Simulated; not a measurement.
# Settings compared: K$_{2}$SiF$_{6}$

Input:

```yaml
crystal:
  lattice:
    - [0.0, 4.293886, 4.293886]
    - [4.293886, 0.0, 4.293886]
    - [4.293886, 4.293886, 0.0]
  atoms:
    - { symbol: Si, position: [0.0, 0.0, 0.0] }
    - { symbol: K, position: [0.25, 0.25, 0.25] }
    - { symbol: K, position: [0.75, 0.75, 0.75] }
    - { symbol: F, position: [0.79, 0.21, 0.21] }
    - { symbol: F, position: [0.21, 0.79, 0.21] }
    - { symbol: F, position: [0.21, 0.79, 0.79] }
    - { symbol: F, position: [0.79, 0.21, 0.79] }
    - { symbol: F, position: [0.21, 0.21, 0.79] }
    - { symbol: F, position: [0.79, 0.79, 0.21] }
  symmetry: { tolerance: 0.0003 }
kpoints:
  mp_grid: { grid: [4, 4, 4], shift: [0, 0, 0] }
magnetization:
  spin_polarized: false
scf:
  occupations: { method: cold, width: 0.2205 }
hamiltonian:
  pseudopotentials: { kind: paw }
  xc: pbe
total_charge: 1
basis:
  ecutwfc: 420
output:
  forces: true
  stress: true
  eigenvalues: true
  write_density: true
  write_potential: true
  elf: true
  volumetric_format: npy
```

Launch command:

```bash
dft run input.yaml --threads 1 --pin off --max-ram 2560MiB --backend cpu --events-out ev --progress --plain --runs-dir out
```

Origin of the cell: a known structure type with other elements, at an estimated volume, so it need not be a known compound.

Output of this run (shortened):

```
Pseudopotentials: kind: paw
Pseudopotential: Si, paw, valence charge 4, recommended cutoff 420 eV (normal), Si.paw
Pseudopotential: K, paw, valence charge 9, recommended cutoff 420 eV (normal), K.paw
Pseudopotential: F, paw, valence charge 7, recommended cutoff 420 eV (normal), F.paw
Functional definition: PBE
  exchange = pbe_x(kappa = kappa, mu = beta*pi^2/3)
  correlation = pbe_c(beta = beta)
Crystal: 9 atoms, lattice volume = 158.337 Å³
Basis set: ecut = 420 eV, 3119 PW (Γ), exchange–correlation on 90×90×90 points (8 copies of the dense FFT grid, shifted against one another)
Bands: 41, of which v1, the nominal top of the filled ones, is band 32 counted from 1 (31 counted from 0)
Symmetry: 48 space group operations
Space group: Fm-3m (ITA 225), of the structure as read, at distance tolerance 1.6e-3 Å
[… 7 lines left out …]
Initial density: superposition of atomic densities (neutral atoms scaled as one to the charged cell's electrons: chi_scale 0, normalization atom), corrected by the library's trained network
Functional: x = pbe(κ = 0.804, μ = 0.219515), c = pbe(β = 0.066725)
SCF iter   1: F=—  HF=-8572.068446 eV  Δρ=3.00e-2  dr2=8.45e-1
SCF iter   2: F=—  HF=-8571.803037 eV  S|Δr|=    0.00e0  Δρ=1.45e-2  dr2=1.89e-1  defer=20
SCF iter   3: F=—  HF=-8571.751356 eV  S|Δr|=    0.00e0  Δρ=2.67e-3  dr2=9.82e-3  defer=20
SCF iter   4: F=—  HF=-8571.751297 eV  S|Δr|=    0.00e0  Δρ=9.42e-4  dr2=1.23e-3  defer=20
SCF iter   5: F=—  HF=-8571.751185 eV  S|Δr|=    0.00e0  Δρ=2.03e-4  dr2=3.58e-5  defer=20
SCF iter   6: F=—  HF=-8571.751304 eV  S|Δr|=    0.00e0  Δρ=2.48e-5  dr2=7.65e-7  defer=20
SCF iter   7: F=-8571.751304 eV  HF=-8571.751304 eV  S|Δr|=    0.00e0  Δρ=4.23e-6  dr2=1.43e-8
SCF 1 converged in 7 iterations: F = -8571.751304 eV  dr2 = 1.43e-8
SCF converged after 7 iterations
Stability not checked: this state was not tested for a lower state beside it, because cold or Methfessel-Paxton smearing, or corrected tetrahedra, fill the levels in a way that the test cannot read (fill_not_monotonic; […]
Free energy (F): -8571.751304 eV
Harris-Foulkes:  -8571.751304 eV  (|F-HF|=6.36e-8)
Internal energy: -8571.711467 eV  (E = F + TS)
E sigma→0 (E₀):  -8571.738025 eV
Entropy (-TS):   -0.039837 eV (-4.426 meV/atom)
Fermi energy:    -1.275407 eV
--- Per-component energies (eV) ---
  E_band       = -575.885511
  E_kinetic    = 1772.590593
  E_local      = -5421.035070  (includes V_loc(G=0)·N_el)
  E_nonlocal   = 482.620286
  E_hartree    = 2009.476091
  E_xc         = -794.716461
  E_vxc        = -977.841648  (∫ρ·V_xc dr)
  E_paw        = -3274.904852  (= ΣΔE_a)
  E_vpaw       = -451.182944  (= ΣTr[D̂ρ^β])
  E_aug_tail   = 0.012335  (compensation charges beyond the density's cutoff)
  E_ewald      = -3345.754390
  E_smearing   = -0.039837  (= −TS)
  E_deformation_potential = 10.043144  (in the stress; not in F)
  Σ components = -8571.751304   (vs F -8571.751304, Δ=0.00e0)
--- Forces (eV/Å), atoms counted from 1 ---
  atom   1  Si     0.000000    -0.000000    -0.000000
[… 3 lines left out …]
  atom   5  F      0.000000    -1.888737     0.000000
  atom   6  F      1.888737     0.000000     0.000000
  atom   7  F     -0.000000     1.888737     0.000000
  atom   8  F     -0.000000     0.000000    -1.888737
  atom   9  F     -0.000000    -0.000000     1.888737
  max |Σ_I F_I| component: 6.66e-16 eV/Å
--- Stress (GPa, compression-positive) ---
       -4.285482       0.000000      -0.000000
        0.000000      -4.285482       0.000000
        0.000000       0.000000      -4.285482
  P = ⅓ Tr σ = -4.2855 GPa (-42.855 kbar)
```

The same input was run again with these changes:

1. `scf.n_extra_bands` default → 8
2. `basis.ecutwfc` 420 → "450 eV"
3. `scf.eigensolver.kind` default → davidson; `basis.precision` default → f64; typed moments: none
4. `kpoints.mp_grid.shift` [0, 0, 0] → [0.5, 0.5, 0.5]; `basis.xc_grid` default → 4; `magnetization` { spin_polarized: false } → { spin_polarized: true } (starts: small); typed moments: Si1 0.2, K2 0.2, K3 0.2, F4 0.2, F5 0.2, F6 0.2, F7 0.2, F8 0.2, F9 0.2

| run | end | SCF iterations | P (GPa) | max force component (eV/Å) | gap on mesh (eV) | moment (μB) | ΔE(σ→0) (meV/atom) |
| --- | --- | --- | --- | --- | --- | --- | --- |
| base | converged | 7 | – | 1.889 | – | – | 0 |
| 1 | converged | 7 | – | 1.889 | – | – | 0.00 |
| 2 | converged | 7 | – | 1.888 | – | – | -2.85 |
| 3 | converged | 7 | – | 1.889 | – | – | 0.00 |
| 4 | converged | 16 | – | 1.897 | – | 1.15 | -11.85 |

Energies are compared only where functional, datasets, charge and starting cell are the same.

Caveats of the base run: charged cell with a uniform background, whose pressure depends on convention; no moments, though an odd count or open d shells may carry them; the k mesh is coarse if the cell is a metal; wide smearing.

Run 4: one start, so the magnetic state may not be the lowest; the k mesh keeps only part of the crystal's symmetry.

The base run took 2.2 s of wall time on 1 CPU thread(s) of a shared host, from the program's own first density.
